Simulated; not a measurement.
# Eu on a Zn site + Zn on an Eu site in EuZn5, calculated

Level of theory: r2SCAN, collinear spin, scalar-relativistic; plane waves to 500 eV (PAW set soft_2), k-mesh 3×3×3.

The relaxed host crystal (no gap at this level of theory):

```yaml
crystal:
  lattice:
    - [5.39217, 0.00000, 0.00000]
    - [-2.69608, 4.66975, 0.00000]
    - [0.00000, 0.00000, 4.17327]
  atoms:
    - { symbol: Eu, position: [0.00000, 0.00000, 0.00000] }
    - { symbol: Zn, position: [0.33333, 0.66667, 0.00000] }
    - { symbol: Zn, position: [0.66667, 0.33333, 0.00000] }
    - { symbol: Zn, position: [0.50000, 0.00000, 0.50000] }
    - { symbol: Zn, position: [0.50000, 0.50000, 0.50000] }
    - { symbol: Zn, position: [0.00000, 0.50000, 0.50000] }
```

Supercell of 18 atoms, rows of the matrix [[0,-1,-1],[-1,0,-1],[1,1,-1]] times the cell vectors; Eu on a Zn site at (0.333, 0.667, 0.000); Zn on an Eu site at (1.000, 1.000, -1.000) in fractions of the cell above. Atoms are relaxed at the host's cell, from a start shaken by 0.03 Å near the defect.

The largest move of an atom from its ideal place is 2.5 Å, so the cell rearranged and didn't merely relax: around the ideal place of the first change lie Eu 1.27 Å, Zn 2.52 Å, Zn 2.53 Å, Zn 2.65 Å, Zn 2.85 Å, Zn 2.85 Å, against Zn 2.60 Å, Zn 2.60 Å, Zn 2.60 Å, Zn 2.60 Å, Zn 2.60 Å, Zn 2.60 Å in the perfect crystal.

| charge | moment of the cell (μB) | gap of the cell on the mesh (eV) |
| --- | --- | --- |
| 0 | 21.45 | 0.00 |

At charge 0 the unpaired electrons sit on atoms with moments (μB): 3 Eu of 6.71 to 6.75.

No formation energy is given, since most atoms moved, by that rearrangement or by a distortion of the host itself.

Relaxed cell at charge 0:

```
EuZn5 Eu_Zn+Zn_Eu charge 0
1.0
     2.6961   -4.6698   -4.1733
    -5.3922    0.0000   -4.1733
     2.6961    4.6698   -4.1733
Zn Eu
15 3
Direct
  0.7962 0.7782 0.6644
  0.9375 0.3873 0.6462
  0.6588 0.9569 0.3146
  0.7207 0.2766 0.9685
  0.3777 0.9523 0.6522
  0.9531 0.6717 0.3191
  0.6450 0.1789 0.6324
  0.2920 0.8453 0.3160
  0.0097 0.5084 0.9893
  0.2994 0.3229 0.7897
  0.9970 0.0330 0.4730
  0.5490 0.5892 0.5017
  0.1770 0.6598 0.6549
  0.7960 0.3388 0.3044
  0.4593 0.0570 0.9972
  0.2944 0.3174 0.3216
  0.0242 0.9798 0.9667
  0.5197 0.6404 0.9947
```

Caveats: 4f shell without a U, which puts 4f levels too near the Fermi level; open f or d shells may hold a state above the lowest; most atoms moved far, the host may distort by itself; small supercell, so energies and levels can be off by tenths of an eV; one random start near the defect, so other minima are possible.

Wall-clock times, where recorded: r2SCAN single point (18 atoms), 41 s; r2SCAN cell relaxation (6 atoms), 69 s; r2SCAN relaxation (18 atoms), 34 min. They ran on 8 threads of Arm Neoverse V1. Launch command: `dft run input.yaml --threads 8 --pin off --max-ram 14336MiB --backend cpu --events-out ev --progress --plain --runs-dir out`. The times give a sense of scale, and aren't a controlled comparison. The machines were shared with other jobs. The program was a development build.
